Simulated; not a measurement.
Computed with DFT PBE, scalar-relativistic, plane waves, PAW. All cells share a 420 eV cutoff and Γ-centred k meshes spaced at most about 0.3 Å⁻¹ (about 0.25 or finer for metals, 2π included). No spin polarisation.

Each guess is relaxed in cell and atoms at zero pressure, on a coarse mesh first where it starts far from rest and then on a converged one. The steps can't lower the symmetry of the start, but it can rise. Energies are static (0 K, no zero-point motion).

Two unrelaxed guesses for Ge3PdO4:

A.

```
Ge Pd O
1.0
     4.95575    0.00000    0.00000
     0.00000    4.95575    0.00000
     0.00000    0.00000    4.95575
Ge Pd O
3 1 4
Cartesian
  2.4779 0.0000 0.0000
  0.0000 2.4779 0.0000
  0.0000 0.0000 2.4779
  0.0000 0.0000 0.0000
  1.2023 1.2023 1.2023
  1.2023 3.7535 3.7535
  3.7535 3.7535 1.2023
  3.7535 1.2023 3.7535
```

B.

```
Ge Pd O
1.0
    -3.19546    3.19546    3.19546
     3.19546   -3.19546    3.19546
     3.19546    3.19546   -3.19546
Ge Pd O
3 1 4
Direct
  0.00000 0.50000 0.50000
  0.50000 0.00000 0.50000
  0.50000 0.50000 0.00000
  0.00000 0.00000 0.00000
  0.50000 0.50000 0.50000
  0.00000 0.00000 0.50000
  0.00000 0.50000 0.00000
  0.50000 0.00000 0.00000
```

**Question.** Which guess leads to the lower structure, and by how much?

**Answer.** A ends lower, by 164 meV/atom. A: P-43m at 15.2 Å³/atom → P-43m at 15.6 Å³/atom; B: Im-3m at 16.3 Å³/atom → Im-3m at 11.9 Å³/atom. Counting O atoms around Ge and Pd (those within 1.25 times the shortest such distance or 1.15 times the sum of covalent radii; the shortest distance is added where it is long for a bond), the end of A has Ge 4 from 2.2 Å, Pd 4 and the end of B has Ge 8 from 2.5 Å, Pd 8 from 2.5 Å. End of A. Conventional cell: a = 4.999 Å. Around Ge lie 4 O at 2.21 Å and 2 Pd at 2.50 Å; around Pd lie 4 O at 2.29 Å and 6 Ge at 2.50 Å; around O lie 3 Ge at 2.21 Å and 1 Pd at 2.29 Å. End of B. Conventional cell: a = 5.755 Å. Ge is surrounded by 8 O at 2.49 Å, 2 Pd at 2.88 Å and 4 Ge at 2.88 Å; Pd has 8 O at 2.49 Å and 6 Ge at 2.88 Å; O has 2 Pd at 2.49 Å, 6 Ge at 2.49 Å and 6 O at 2.88 Å.

Ends held by symmetry can be saddle points.
